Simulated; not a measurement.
Relaxing CuRu2

Computed with DFT PBE, scalar-relativistic, plane waves, PAW. Cutoff 420 eV, Γ-centred k mesh, Gaussian smearing, no spin polarisation in the final step.

A relaxed cell is given with its space group left out.

```yaml
crystal:
  lattice:
    - [-3.00418, 3.00418, 2.24191]
    - [3.00418, -3.00418, 2.24191]
    - [3.00418, 3.00418, -2.24191]
  atoms:
    - { symbol: Cu, position: [0.75000, 0.75000, 0.00000] }
    - { symbol: Cu, position: [0.25000, 0.25000, 0.00000] }
    - { symbol: Ru, position: [0.14261, 0.64261, 0.78522] }
    - { symbol: Ru, position: [0.64261, 0.85739, 0.50000] }
    - { symbol: Ru, position: [0.85739, 0.35739, 0.21478] }
    - { symbol: Ru, position: [0.35739, 0.14261, 0.50000] }
```

Formation energies are uncorrected and refer to the elements' standard structures at the same level.

What space group does it have?

I4/mcm (No. 140). Conventional cell: a = 6.008 Å, c = 4.484 Å. Cu has 2 Cu at 2.24 Å and 8 Ru at 2.57 Å; around Ru lie 1 Ru at 2.42 Å, 4 Cu at 2.57 Å and 6 Ru at 2.82–2.89 Å.

How far does it lie from the elements in energy?

0.44 eV/atom.

Is it a metal?

Yes, bands cross the Fermi level on the 10×10×10 mesh.

The final run used a 10×10×10 mesh on its 6-atom cell and 0.10 eV smearing. The k mesh leaves about 4 meV/atom of noise in metals. The cell came from a trial start, so CuRu2 may not exist in this structure.

Cost: 3 runs of about 2.7 core-minutes in all, on AMD EPYC 7R43 (Zen 3) (shared hosts).